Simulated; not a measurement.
Method: DFT PBE, scalar-relativistic, plane waves, PAW. Settings: cutoff 420 eV, Γ-centred meshes spaced at most about 0.3 Å⁻¹ (2π included), Gaussian smearing. No spin polarisation.

These are static total energies at zero pressure.

Task: Which of these relaxed structures of Be3CdS4 is the lowest in energy?
A.

Space group I-42m (No. 121). a = 5.167 Å, b = 5.167 Å, c = 10.129 Å, α = 90.00°, β = 90.00°, γ = 90.00°
| atom | site | symmetry | x | y | z |
| --- | --- | --- | --- | --- | --- |
| Be | 4d | -4.. | 0.5000 | 0.0000 | 0.2500 |
| Be | 2b | -42m | 0.5000 | 0.5000 | 0.0000 |
| Cd | 2a | -42m | 0.0000 | 0.0000 | 0.0000 |
| S | 8i | ..m | 0.2189 | 0.2189 | 0.3621 |

B.

Space group P-43m (No. 215). a = 5.151 Å, b = 5.151 Å, c = 5.151 Å, α = 90.00°, β = 90.00°, γ = 90.00°
| atom | site | symmetry | x | y | z |
| --- | --- | --- | --- | --- | --- |
| Be | 3c | -42.m | 0.0000 | 0.5000 | 0.5000 |
| Cd | 1a | -43m | 0.0000 | 0.0000 | 0.0000 |
| S | 4e | .3m | 0.7256 | 0.7256 | 0.2744 |

C.

Space group Pmn2_1 (No. 31). a = 7.262 Å, b = 6.250 Å, c = 5.945 Å, α = 90.00°, β = 90.00°, γ = 90.00°
```csv
atom,site,symmetry,x,y,z
Be,2a,m..,0.5000,0.8152,0.9995
Be,4b,1,0.7495,0.3393,0.9992
Cd,2a,m..,0.5000,0.1617,0.5044
S,2a,m..,0.5000,0.7836,0.3575
S,4b,1,0.7785,0.3528,0.3567
S,2a,m..,0.5000,0.1540,0.9267
```

Result: C. The next of these, A, lies 18 meV/atom higher. Counting S atoms around Be and Cd (those within 1.25 times the shortest such distance or 1.15 times the sum of covalent radii, 1.27 where that leaves under three): C has Be 4, Cd 4; A has Be 4, Cd 4; B has Be 4, Cd 4. All come from invented guesses.

Cells relaxed within their symmetry can be saddle points. Some types were kept out of the candidates beforehand, so the set may lack a known form.
